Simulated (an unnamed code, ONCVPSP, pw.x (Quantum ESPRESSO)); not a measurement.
## zirconium (fcc): variants of one ONCV potential in the solid

zirconium, optimised norm-conserving Vanderbilt (ONCV), made with ONCVPSP 4.0.1.1 (patched build) (PBE, scalar-relativistic). Core [Kr], reference 4d2 5s2. Waves: 5s: rc 3.45 bohr, ncon 4, nbas 7, qcut 2 1/bohr, 2 projectors, debl 3.1 Ha; p scattering state at 0.09 Ha: rc 3.60 bohr, ncon 3, nbas 6, qcut 2.1 1/bohr, 2 projectors, debl 1.3 Ha; 4d: rc 1.95 bohr, ncon 4, nbas 6, qcut 4.4 1/bohr, 3 projectors, debl 2.4 Ha. Local part: polynomial inside 1.85 bohr (lpopt 5, dvloc0 4 Ha). Core correction: none.

In the p channel the program set the typed energies aside and used 0.050, 1.350 Ha.

Crystal test: fcc Zr in pw.x 7.5, no spin, 13³ k-points, Fermi–Dirac smearing 0.01 Ry, cutoffs set for each file from its atomic test. The reference is all-electron LAPW (unnamed code) with the same functional, mesh and smearing; V0 and B0 come from Birch–Murnaghan fits to the pressures at five volumes. Errors are pseudo minus all-electron; Δ is the rms difference of the E(V) curves that follow from these fits, minima aligned, over ±6 % about the mean V0. Mesh and smearing are coarse, so the numbers serve the comparison and aren't converged zero-temperature values; the lattice is a test structure that the element need not adopt.

All-electron: a0 = 4.534 Å (V0 = 23.31 Å³/atom), B0 = 89.0 GPa.

Base: The largest radius (3.60 bohr) exceeds half the bond length (3.03 bohr), so the spheres overlap, which is one possible source of error among others.

```tsv
change	cutoffs (Ry)	pw.x	a0 (Å)	a0 error (%)	B0 error (%)	Δ (meV/atom)	mean pressure error (GPa)
base	70/280	converged; energies reset by the program	4.549	+0.32	-6.7	4.1	+0.76
core correction polynomial model core, fcfact 0.55	70/280	converged; energies reset by the program	4.517	-0.40	+1.8	5.4	-1.07
all radii scaled by about 1.03 (s 3.56, p 3.72, d 2.02 bohr); local potential polynomial inside 1.92 bohr (lpopt 5, dvloc0 4 Ha)	70/280	converged; energies reset by the program	4.552	+0.39	-6.7	5.0	+0.94
d: rc 2.42	45/180	converged; energies reset by the program	4.547	+0.28	-7.1	3.7	+0.67
s: qcut 1.9; p: qcut 2; d: qcut 4.2	75/300	converged; energies reset by the program	4.551	+0.36	-6.8	4.6	+0.87
local potential polynomial inside 1.30 bohr (lpopt 5, dvloc0 0 Ha)	70/280	failed after 4 of 5 volumes: no self-consistency to 1e-9 Ry within 70 iterations	–	–	–	–	–
```

Run times: 6 of the runs behind this (ONCVPSP) took 6.3 to 6.7 s of wall time each (median 6.4 s), on one thread of Arm Neoverse N1. Launch command: `oncvpsp.x < Zr.dat > Zr.out`. The hosts were shared, so the times are rough.
